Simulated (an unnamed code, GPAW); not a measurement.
# Ballistic transport through hexatriene-1,6-dithiol between two Pd chains, from relaxation to T(E)

How well does hexatriene-1,6-dithiol between two Pd chains conduct once its atoms have relaxed, and how much do cheaper levels lose?

Method: unnamed-code plane waves; relaxation of the junction with the lead ends held; PAW set soft_1, in the first sound run; inputs show where later runs differ, in GPAW 26.7.0 and the unnamed code.

### 1. Set-up

The cell holds 30 atoms: 16 Pd, 2 S, 6 C and 6 H. Cell: a = 12.179 Å, b = 9.000 Å, c = 48.025 Å, α = 90.0°, β = 90.0°, γ = 90.0°. Regions: left lead, 8 atoms (8 Pd); channel, 14 atoms (2 S, 6 C and 6 H); right lead, 8 atoms (8 Pd). Vacuum lies along a and b. The structure is stacked along c, and the current runs across the ab planes.

### 2. Relaxing the atoms

Transmission follows bond lengths closely, so the atoms between the held lead ends are relaxed first, from a slightly shaken start that lets symmetry break.

input.yaml reads:

```yaml
crystal:
  lattice:
    - [12.1786220723, 0.0, 0.0]
    - [0.0, 9.0, 0.0]
    - [0.0, 0.0, 48.0252849324]
  atoms:
    - { symbol: Pd, position: [0.5, 0.5, 0.0260279559] }
    - { symbol: Pd, position: [0.5, 0.5, 0.0780838678] }
    - { symbol: Pd, position: [0.5, 0.5, 0.1301397797] }
    - { symbol: Pd, position: [0.5, 0.5, 0.1821956915] }
    - { symbol: Pd, position: [0.5, 0.5, 0.2342516034] }
    - { symbol: Pd, position: [0.5, 0.5, 0.2863075153] }
    - { symbol: Pd, position: [0.5038788653, 0.5024776113, 0.3377575658] }
    - { symbol: Pd, position: [0.4994777625, 0.4990442336, 0.3918950735] }
    - { symbol: S, position: [0.3273983317, 0.5045833969, 0.4148143251] }
    - { symbol: C, position: [0.3453212311, 0.4999877176, 0.4508451486] }
    - { symbol: H, position: [0.5173296979, 0.500363547, 0.4518828042] }
    - { symbol: H, position: [0.267722969, 0.5041055068, 0.4635954922] }
    - { symbol: C, position: [0.4401920722, 0.4993735571, 0.4637529045] }
    - { symbol: C, position: [0.4471222805, 0.5010245152, 0.4931883494] }
    - { symbol: H, position: [0.6223063573, 0.4947358745, 0.4942237233] }
    - { symbol: H, position: [0.3769233167, 0.4982354229, 0.5050676312] }
    - { symbol: C, position: [0.547409833, 0.4994929601, 0.5057602722] }
    - { symbol: C, position: [0.5582752993, 0.4964120445, 0.5364248685] }
    - { symbol: H, position: [0.7374364626, 0.5005483428, 0.5387779011] }
    - { symbol: H, position: [0.4821733596, 0.4962092731, 0.5483466134] }
    - { symbol: C, position: [0.6574062931, 0.5012436157, 0.5496417416] }
    - { symbol: S, position: [0.6694999211, 0.5029480438, 0.5852069471] }
    - { symbol: Pd, position: [0.5017245607, 0.5014954649, 0.6097378993] }
    - { symbol: Pd, position: [0.5005446478, 0.4975907904, 0.6619745369] }
    - { symbol: Pd, position: [0.5, 0.5, 0.7136924847] }
    - { symbol: Pd, position: [0.5, 0.5, 0.7657483966] }
    - { symbol: Pd, position: [0.5, 0.5, 0.8178043085] }
    - { symbol: Pd, position: [0.5, 0.5, 0.8698602203] }
    - { symbol: Pd, position: [0.5, 0.5, 0.9219161322] }
    - { symbol: Pd, position: [0.5, 0.5, 0.9739720441] }
kpoints:
  mp_grid: { grid: [1, 1, 2] }
hamiltonian:
  xc: pbe
  pseudopotentials: { kind: paw, paw: { folder: soft_1 } }
scf:
  occupations: { method: fermi_dirac, width: 0.1 }
relax:
  f_tol: 0.03
  max_steps: 80
  constraints: [{ sites: [0, 1, 2, 3, 4, 5, 24, 25, 26, 27, 28, 29] }]
```

Command:

```console
dft run input.yaml --threads 4 --pin off --max-ram 8192MiB --backend cpu --events-out ev --progress --plain --runs-dir out
```

Numbers of over 12 decimals in the logs are rounded to 6 here.

Log:

```text
Engine: dft, x86_64-unknown-linux-gnu
Pseudopotentials: kind: paw
Pseudopotential: Pd, paw, valence charge 18, recommended cutoff 420 eV (normal), soft_1/Pd.paw
Pseudopotential: S, paw, valence charge 6, recommended cutoff 420 eV (normal), soft_1/S.paw
Pseudopotential: C, paw, valence charge 4, recommended cutoff 420 eV (normal), soft_1/C.paw
Pseudopotential: H, paw, valence charge 1, recommended cutoff 420 eV (normal), soft_1/H.paw
Functional definition: PBE
  parameter kappa = 0.804
  parameter beta = 0.066725
  exchange = pbe_x(kappa = kappa, mu = beta*pi^2/3)
  correlation = pbe_c(beta = beta)
Crystal: 30 atoms, lattice volume = 5263.936 Å³
Basis set: ecut = 420 eV, 102879 PW (Γ), exchange–correlation on 180×128×648 points (8 copies of the dense FFT grid, shifted against one another)
Bands: 198, of which v1, the nominal top of the filled ones, is band 165 counted from 1 (164 counted from 0)
Symmetry: 1 space group operations
Space group: P1 (ITA 1), of the structure as read, at distance tolerance 1.7e-4 Å
k-points: 2
Non-local potential: Pd, projectors of the file, l = 0: 2, l = 1: 2, l = 2: 2, l = 3: 1
Non-local potential: S, projectors of the file, l = 0: 2, l = 1: 2, l = 2: 1
Non-local potential: C, projectors of the file, l = 0: 2, l = 1: 2, l = 2: 1
Non-local potential: H, projectors of the file, l = 0: 2, l = 1: 1
PAW form: soft (Blöchl's): semilocal exchange-correlation on the pseudo side does not see the compensation charge
PAW one-centre angular grid: Pd, 590 points (default); XC on 64 Gauss nodes
PAW one-centre angular grid: S, 110 points (default); XC on 64 Gauss nodes
PAW one-centre angular grid: C, 110 points (default); XC on 64 Gauss nodes
PAW one-centre angular grid: H, 110 points (default); XC on 64 Gauss nodes
Initial density: superposition of atomic densities (neutral atoms: chi_scale 0, normalization atom)
Initial wavefunctions: pseudopotential atomic-orbital guess
Functional: x = pbe(κ = 0.804, μ = 0.219515), c = pbe(β = 0.066725)
SCF iter   1: F=—  HF=-114966.771782 eV  |F-HF|=—  |Δ(HF+E_count)|=         —  Δρ=5.10e-2  dr2=3.97e2  ethr=3.10e-3  ⟨swp⟩=15.0  Hψ=2318  notcnv=0
preconditioner: auto → LDOS  [metal: Δε(μ)=0.074 eV  Ē_g=4.179 eV  σ=0.100 eV  W_gap=0.18  n_scr=460 (ndim 8)  ℏωp=7.1 eV  f_vac=0.819  D(μ)=35.35/eV (n_scr^D=126)  β→1.0]
SCF iter   2: F=—  HF=-114939.327886 eV  |F-HF|=—  |Δ(HF+E_count)|=    2.74e1  Δρ=3.25e-2  dr2=6.08e1  ethr=3.10e-3  ⟨swp⟩=8.0  Hψ=1443  notcnv=0
SCF iter   3: F=—  HF=-114938.849434 eV  |F-HF|=—  |Δ(HF+E_count)|=   4.78e-1  Δρ=1.57e-2  dr2=8.17e1  ethr=3.10e-3  ⟨swp⟩=10.0  Hψ=1105  notcnv=0  defer=20
SCF iter   4: F=—  HF=-114931.707976 eV  |F-HF|=—  |Δ(HF+E_count)|=    7.14e0  Δρ=5.30e-3  dr2=3.38e0  ethr=3.10e-3  ⟨swp⟩=5.0  Hψ=845  notcnv=0  defer=21
SCF iter   5: F=—  HF=-114931.668093 eV  |F-HF|=—  |Δ(HF+E_count)|=   3.99e-2  Δρ=2.46e-3  dr2=1.25e0  ethr=1.02e-3  ⟨swp⟩=3.0  Hψ=583  notcnv=0  defer=25
SCF iter   6: F=—  HF=-114931.674597 eV  |F-HF|=—  |Δ(HF+E_count)|=   6.50e-3  Δρ=1.20e-3  dr2=2.33e-1  ethr=3.79e-4  ⟨swp⟩=2.0  Hψ=571  notcnv=0  defer=25
SCF iter   7: F=—  HF=-114931.681242 eV  |F-HF|=—  |Δ(HF+E_count)|=   6.65e-3  Δρ=4.86e-4  dr2=2.76e-2  ethr=7.07e-5  ⟨swp⟩=2.0  Hψ=381  notcnv=0  defer=25
SCF iter   8: F=—  HF=-114931.680754 eV  |F-HF|=—  |Δ(HF+E_count)|=   4.89e-4  Δρ=2.46e-4  dr2=7.16e-3  ethr=8.36e-6  ⟨swp⟩=2.0  Hψ=480  notcnv=0  defer=25
SCF iter   9: F=—  HF=-114931.682673 eV  |F-HF|=—  |Δ(HF+E_count)|=   1.92e-3  Δρ=1.32e-4  dr2=1.94e-3  ethr=2.17e-6  ⟨swp⟩=1.5  Hψ=406  notcnv=0  defer=25
SCF iter  10: F=—  HF=-114931.682754 eV  |F-HF|=—  |Δ(HF+E_count)|=   8.18e-5  Δρ=6.44e-5  dr2=5.49e-4  ethr=5.88e-7  ⟨swp⟩=1.5  Hψ=464  notcnv=0  defer=25
SCF iter  11: F=—  HF=-114931.682795 eV  |F-HF|=—  |Δ(HF+E_count)|=   4.11e-5  Δρ=2.96e-5  dr2=1.03e-4  ethr=1.66e-7  ⟨swp⟩=2.0  Hψ=374  notcnv=0  defer=25
SCF iter  12: F=-114931.682823 eV  HF=-114931.682824 eV  |F-HF|=8.50e-7  |Δ(HF+E_count)|=   2.87e-5  Δρ=1.36e-5  dr2=1.19e-5  ethr=6.82e-9  ⟨swp⟩=4.0  Hψ=1482  notcnv=0
SCF 1 converged in 12 iterations: F = -114931.682823 eV  dr2 = 1.19e-5
  greatest PAW one-centre occupation: 1.000 electrons in one spin orbital (limit 2), on the Pd atom at site 7 (counted from 0), in its partial waves of l = 0
relax step   1: F+E_penalty+E_count = -114931.68282321 eV  Δ(F+E_penalty+E_count) = +0.000e0 eV  max|allowed force component| = 3.663e0 eV/Å  Δτ_max = 0.0000 Å  (12 SCF iters, dr2 threshold 2.25e-5 eV, accepted)
Initial density: handed on by an earlier stage of this run
Initial wavefunctions: those handed on with the density
iter 1 solved again at ethr=5.41e-4 eV; its pass at ethr=3.10e-3 eV (dr2=1.78e0 eV) is discarded
SCF iter   1: F=—  HF=-114932.460434 eV  |F-HF|=—  |Δ(HF+E_count)|=         —  Δρ=5.02e-3  dr2=1.78e0  ethr=5.41e-4  ⟨swp⟩=1.5  Hψ=1551  notcnv=0  defer=21
preconditioner: auto → LDOS  [metal: Δε(μ)=0.015 eV  Ē_g=5.260 eV  σ=0.100 eV  W_gap=0.04  n_scr=460 (ndim 8)  ℏωp=7.3 eV  f_vac=0.814  D(μ)=50.91/eV (n_scr^D=206)  β→1.0]
SCF iter   2: F=—  HF=-114932.353572 eV  |F-HF|=—  |Δ(HF+E_count)|=   1.07e-1  Δρ=1.59e-3  dr2=1.60e-1  ethr=5.39e-4  ⟨swp⟩=3.0  Hψ=615  notcnv=0  defer=21
SCF iter   3: F=—  HF=-114932.316854 eV  |F-HF|=—  |Δ(HF+E_count)|=   3.67e-2  Δρ=5.98e-4  dr2=2.51e-2  ethr=4.86e-5  ⟨swp⟩=3.0  Hψ=788  notcnv=0  defer=24
SCF iter   4: F=—  HF=-114932.313524 eV  |F-HF|=—  |Δ(HF+E_count)|=   3.33e-3  Δρ=1.64e-4  dr2=3.05e-3  ethr=7.59e-6  ⟨swp⟩=2.0  Hψ=669  notcnv=0  defer=24
SCF iter   5: F=—  HF=-114932.313615 eV  |F-HF|=—  |Δ(HF+E_count)|=   9.10e-5  Δρ=1.05e-4  dr2=1.23e-3  ethr=9.23e-7  ⟨swp⟩=2.0  Hψ=489  notcnv=0  defer=24
SCF iter   6: F=—  HF=-114932.313677 eV  |F-HF|=—  |Δ(HF+E_count)|=   6.16e-5  Δρ=6.37e-5  dr2=3.96e-4  ethr=3.74e-7  ⟨swp⟩=2.0  Hψ=527  notcnv=0  defer=24
SCF iter   7: F=-114932.313660 eV  HF=-114932.313694 eV  |F-HF|=3.39e-5  |Δ(HF+E_count)|=   1.68e-5  Δρ=2.87e-5  dr2=8.72e-5  ethr=3.03e-8  ⟨swp⟩=3.5  Hψ=1474  notcnv=0
SCF 2 converged in 7 iterations: F = -114932.313660 eV  dr2 = 8.72e-5
relax step   2: F+E_penalty+E_count = -114932.31365981 eV  Δ(F+E_penalty+E_count) = -6.308e-1 eV  max|allowed force component| = 1.946e0 eV/Å  Δτ_max = 0.1931 Å  (7 SCF iters, dr2 threshold 1.00e-4 eV, accepted)
iter 1 solved again at ethr=2.87e-4 eV; its pass at ethr=3.10e-3 eV (dr2=9.47e-1 eV) is discarded
SCF iter   1: F=—  HF=-114932.727676 eV  |F-HF|=—  |Δ(HF+E_count)|=         —  Δρ=5.45e-3  dr2=9.29e-1  ethr=2.87e-4  ⟨swp⟩=1.0  Hψ=1576  notcnv=0  defer=25
[...]
relax step   5: F+E_penalty+E_count = -114932.72660182 eV  Δ(F+E_penalty+E_count) = -6.914e-2 eV  max|allowed force component| = 1.636e-1 eV/Å  Δτ_max = 0.2000 Å  (10 SCF iters, dr2 threshold 3.51e-6 eV, accepted)
[...]
relax step   6: F+E_penalty+E_count = -114932.78646319 eV  Δ(F+E_penalty+E_count) = -5.986e-2 eV  max|allowed force component| = 7.966e-2 eV/Å  Δτ_max = 0.2000 Å  (11 SCF iters, dr2 threshold 1.67e-6 eV, accepted)
[...]
relax step   7: F+E_penalty+E_count = -114932.82040617 eV  Δ(F+E_penalty+E_count) = -3.394e-2 eV  max|allowed force component| = 4.323e-2 eV/Å  Δτ_max = 0.1765 Å  (10 SCF iters, dr2 threshold 1.51e-6 eV, accepted)
SCF iter   1: F=—  HF=-114932.834751 eV  |F-HF|=—  |Δ(HF+E_count)|=         —  Δρ=1.30e-3  dr2=6.99e-2  ethr=1.44e-4  ⟨swp⟩=3.0  Hψ=939  notcnv=0  defer=24
preconditioner: auto → LDOS  [metal: Δε(μ)=0.012 eV  Ē_g=5.252 eV  σ=0.100 eV  W_gap=0.03  n_scr=460 (ndim 8)  ℏωp=7.3 eV  f_vac=0.814  D(μ)=52.26/eV (n_scr^D=206)  β→1.0]
SCF iter   2: F=—  HF=-114932.827197 eV  |F-HF|=—  |Δ(HF+E_count)|=   7.55e-3  Δρ=4.63e-4  dr2=1.64e-2  ethr=2.12e-5  ⟨swp⟩=2.0  Hψ=757  notcnv=0  defer=24
SCF iter   3: F=—  HF=-114932.824219 eV  |F-HF|=—  |Δ(HF+E_count)|=   2.98e-3  Δρ=1.85e-4  dr2=3.12e-3  ethr=4.98e-6  ⟨swp⟩=2.0  Hψ=672  notcnv=0  defer=24
SCF iter   4: F=—  HF=-114932.823846 eV  |F-HF|=—  |Δ(HF+E_count)|=   3.73e-4  Δρ=5.62e-5  dr2=3.02e-4  ethr=9.46e-7  ⟨swp⟩=2.0  Hψ=554  notcnv=0  defer=24
SCF iter   5: F=—  HF=-114932.823876 eV  |F-HF|=—  |Δ(HF+E_count)|=   3.04e-5  Δρ=2.96e-5  dr2=9.60e-5  ethr=9.14e-8  ⟨swp⟩=2.0  Hψ=652  notcnv=0  defer=24
SCF iter   6: F=—  HF=-114932.825352 eV  |F-HF|=—  |Δ(HF+E_count)|=   1.48e-3  Δρ=1.48e-5  dr2=2.50e-5  ethr=2.91e-8  ⟨swp⟩=2.0  Hψ=530  notcnv=0  defer=24
SCF iter   7: F=—  HF=-114932.825361 eV  |F-HF|=—  |Δ(HF+E_count)|=   9.00e-6  Δρ=6.78e-6  dr2=5.89e-6  ethr=7.58e-9  ⟨swp⟩=1.0  Hψ=372  notcnv=0  defer=24
SCF iter   8: F=—  HF=-114932.825363 eV  |F-HF|=—  |Δ(HF+E_count)|=   1.28e-6  Δρ=3.35e-6  dr2=1.06e-6  ethr=1.79e-9  ⟨swp⟩=2.0  Hψ=386  notcnv=0  defer=24
SCF iter   9: F=—  HF=-114932.825364 eV  |F-HF|=—  |Δ(HF+E_count)|=   1.10e-6  Δρ=1.53e-6  dr2=2.48e-7  ethr=3.22e-10  ⟨swp⟩=2.0  Hψ=566  notcnv=0  defer=24
SCF iter  10: F=-114932.825364 eV  HF=-114932.825364 eV  |F-HF|=9.37e-9  |Δ(HF+E_count)|=   1.03e-7  Δρ=7.69e-7  dr2=5.76e-8  ethr=3.03e-11  ⟨swp⟩=4.0  Hψ=1253  notcnv=0
smearing: bands 163 to 165 share 3.027 electrons (they would hold 4.000 with every lower band full and every higher one empty; bands counted from 0; each is filled to between 0.4803 and 0.5337 of a full level; at each k-point the levels lie within 2.1e-2 eV, against a smearing width of 0.1000 eV). The entropy term TS of this state is 1.6577 eV
SCF 8 converged in 10 iterations: F = -114932.825364 eV  dr2 = 5.76e-8
relax step   8: F+E_penalty+E_count = -114932.82536379 eV  Δ(F+E_penalty+E_count) = -4.958e-3 eV  max|allowed force component| = 1.450e-2 eV/Å  Δτ_max = 0.0482 Å  (10 SCF iters, accepted)
SCF converged after 10 iterations
Free energy (F): -114932.825364 eV
Harris-Foulkes:  -114932.825364 eV  (|F-HF|=9.37e-9)
Internal energy: -114931.167709 eV  (E = F + TS)
E sigma→0 (E₀):  -114931.996536 eV
Entropy (-TS):   -1.657655 eV (-55.255 meV/atom)
Fermi energy:    -3.718947 eV
--- Per-component energies (eV) ---
  E_band       = -9120.022934
  E_kinetic    = 8022.011729
  E_local      = -120563.694867  (includes V_loc(G=0)·N_el)
  E_nonlocal   = 6186.630194
  E_hartree    = 53756.437207
  E_xc         = -2677.444876
  E_vxc        = -3308.937989  (∫ρ·V_xc dr)
  E_paw        = -62837.034484  (= ΣΔE_a)
  E_vpaw       = -6968.908206  (= ΣTr[D̂ρ^β])
  E_aug_tail   = -0.002583  (compensation charges beyond the density's cutoff)
  E_ewald      = 3181.929973
  E_smearing   = -1.657655  (= −TS)
  E_closure    = -0.000000  (closes the sum)
  Σ components = -114932.825364   (vs F -114932.825364, Δ=0.00e0)
--- Forces (eV/Å), atoms counted from 1 ---
  atom   1  Pd    -0.00084735     0.00000923    -0.00824649
  atom   2  Pd    -0.00237464     0.00002783     0.00876536
  atom   3  Pd    -0.00578195     0.00008522    -0.01562529
  atom   4  Pd    -0.01572788     0.00020912     0.02775462
  atom   5  Pd    -0.02058852     0.00019273     0.10192593
  atom   6  Pd     0.05992066    -0.00096650    -0.19363514
  atom   7  Pd    -0.00927937     0.00014834    -0.00346696
  atom   8  Pd     0.00701726     0.00037763    -0.00200688
  atom   9  S     -0.00164462    -0.00025028     0.00828567
  atom  10  C     -0.00266278    -0.00077523    -0.00954617
  atom  11  H      0.00053360    -0.00021079     0.00282696
  atom  12  H      0.00082694     0.00004734    -0.00519799
  atom  13  C      0.00617197     0.00001593     0.00095619
  atom  14  C     -0.00581614     0.00137301    -0.01449733
  atom  15  H     -0.00663948     0.00003951    -0.00030277
  atom  16  H      0.00606935    -0.00008483    -0.00042326
  atom  17  C      0.00540541     0.00044241     0.01386736
  atom  18  C     -0.00630859    -0.00034836    -0.00161058
  atom  19  H     -0.00024535    -0.00017436     0.00483125
  atom  20  H     -0.00075331     0.00029531    -0.00423749
  atom  21  C      0.00499803     0.00034620     0.01090491
  atom  22  S      0.00077105    -0.00052005    -0.00975451
  atom  23  Pd    -0.00797575    -0.00015431     0.00179601
  atom  24  Pd     0.00982965    -0.00024692     0.00334071
  atom  25  Pd    -0.06052007     0.00004181     0.19815487
  atom  26  Pd     0.02080789     0.00005520    -0.10146572
  atom  27  Pd     0.01576788     0.00003015    -0.02934888
  atom  28  Pd     0.00588947     0.00000126     0.01683324
  atom  29  Pd     0.00231710    -0.00000838    -0.00909056
  atom  30  Pd     0.00083984    -0.00000264     0.00821732
  max |Σ_I F_I| component: 4.42e-6 eV/Å
--- Relaxed structure (8 steps of the walk, 8 accepted, 0 SCFs on fresh bases) ---
  F+E_penalty+E_count = -114932.82536379 eV   max|allowed force component| = 1.450e-2 eV/Å
  atoms:
    - { symbol: Pd, position: [0.500000, 0.5, 0.026028] }
    - { symbol: Pd, position: [0.500000, 0.5, 0.0780838678] }
    - { symbol: Pd, position: [0.500000, 0.5, 0.1301397797] }
    - { symbol: Pd, position: [0.500000, 0.5, 0.182196] }
    - { symbol: Pd, position: [0.500000, 0.5, 0.234252] }
    - { symbol: Pd, position: [0.500000, 0.5, 0.2863075153] }
    - { symbol: Pd, position: [0.419925, 0.501419, 0.333957] }
    - { symbol: Pd, position: [0.510924, 0.499277, 0.382574] }
    - { symbol: S, position: [0.363369, 0.501778, 0.408637] }
    - { symbol: C, position: [0.377792, 0.501507, 0.443680] }
    - { symbol: H, position: [0.551092, 0.499069, 0.452377] }
    - { symbol: H, position: [0.296893, 0.502660, 0.453756] }
    - { symbol: C, position: [0.468737, 0.500180, 0.461469] }
    - { symbol: C, position: [0.456983, 0.500310, 0.490497] }
    - { symbol: H, position: [0.627312, 0.498145, 0.501460] }
    - { symbol: H, position: [0.373193, 0.501424, 0.498793] }
    - { symbol: C, position: [0.543519, 0.499240, 0.509755] }
    - { symbol: C, position: [0.531789, 0.499552, 0.538783] }
    - { symbol: H, position: [0.703649, 0.497560, 0.546474] }
    - { symbol: H, position: [0.449455, 0.500613, 0.547888] }
    - { symbol: C, position: [0.622768, 0.498600, 0.556560] }
    - { symbol: S, position: [0.637245, 0.498772, 0.591601] }
    - { symbol: Pd, position: [0.489575, 0.500520, 0.617617] }
    - { symbol: Pd, position: [0.581010, 0.500067, 0.666159] }
    - { symbol: Pd, position: [0.500000, 0.5, 0.713692] }
    - { symbol: Pd, position: [0.500000, 0.5, 0.7657483966] }
    - { symbol: Pd, position: [0.500000, 0.5, 0.8178043085] }
    - { symbol: Pd, position: [0.500000, 0.5, 0.869860] }
    - { symbol: Pd, position: [0.500000, 0.5, 0.9219161322] }
    - { symbol: Pd, position: [0.500000, 0.5, 0.9739720441] }
```

The job ended after 7.4 min (4 threads of Intel Xeon Platinum 8175M at 2.50GHz (Skylake/Cascade Lake), shared host; peak memory 6 GiB).

The steps of the relaxation:

```tsv
step	energy less that of the first step (eV)	largest force component (eV/Å)
1	0.0000	3.6628
2	-0.6308	1.9463
3	-0.8481	1.1502
4	-0.9746	0.2371
5	-1.0438	0.1636
6	-1.1036	0.0797
7	-1.1376	0.0432
8	-1.1425	0.0145
```

The atoms that moved most (Å):

```tsv
atom	dx	dy	dz	length
Pd7	-1.022	-0.010	-0.183	1.039
Pd24	0.980	0.022	0.201	1.001
H12	0.355	-0.013	-0.473	0.591
H19	-0.411	-0.027	0.370	0.554
C21	-0.422	-0.024	0.332	0.537
S9	0.438	-0.025	-0.297	0.530
C10	0.395	0.014	-0.344	0.524
S22	-0.393	-0.038	0.307	0.500
```

This step gave:

| Item | Value |
| --- | --- |
| free energy | -114932.8254 eV |
| smearing term TS | 1.658 eV |
| symmetry operations | 1 |

The relaxation lowered the energy of the cell by 1.14 eV.

[end of part 1 of 3]

[Logs are printed without paths, hosts, clocks, repeated set-up lines and the standing remarks that a program may print on its own settings, such as how far it seeks lower states.]

[Hosts, paths, dates, database ids (printed as entryN), source tags and the programs' standing remarks are cut or masked in the printed files.]
